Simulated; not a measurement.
**Stability test of a RhPb cell**

Level of theory: DFT PBE, scalar-relativistic, plane waves, PAW. Plane waves to 420 eV, a k mesh through Γ of 16×16×16 on the computed 2-atom cell and Gaussian smearing (0.10 eV); no spin polarisation.

The cell below (2 atoms, Pm-3m (No. 221)) is relaxed within its symmetry. It is a trial structure, and others of RhPb can lie lower.

```yaml
crystal:
  lattice:
    - [3.38018, 0.00000, 0.00000]
    - [0.00000, 3.38018, 0.00000]
    - [0.00000, 0.00000, 3.38018]
  atoms:
    - { symbol: Rh, position: [0.50000, 0.50000, 0.50000] }
    - { symbol: Pb, position: [0.00000, 0.00000, 0.00000] }
```

For the test a repeat of it with 8 atoms was strained at random by about 1.5 %, the atoms were moved at random (σ = 0.15 Å), and all was relaxed without symmetry on a coarse k mesh with 0.1 eV smearing.

For metals, differences of a few meV/atom aren't resolved. Spin–orbit coupling is left out.

(1) What happens?

## Answers

(1) It returns to Pm-3m (No. 221), within 1 meV/atom of the start's energy. So it is a local minimum, stable against the distortions that fit this cell and this draw; softer or longer ones aren't excluded.

Cost: 3 runs of about 9.3 core-minutes in all, on Arm Neoverse V1 (shared hosts).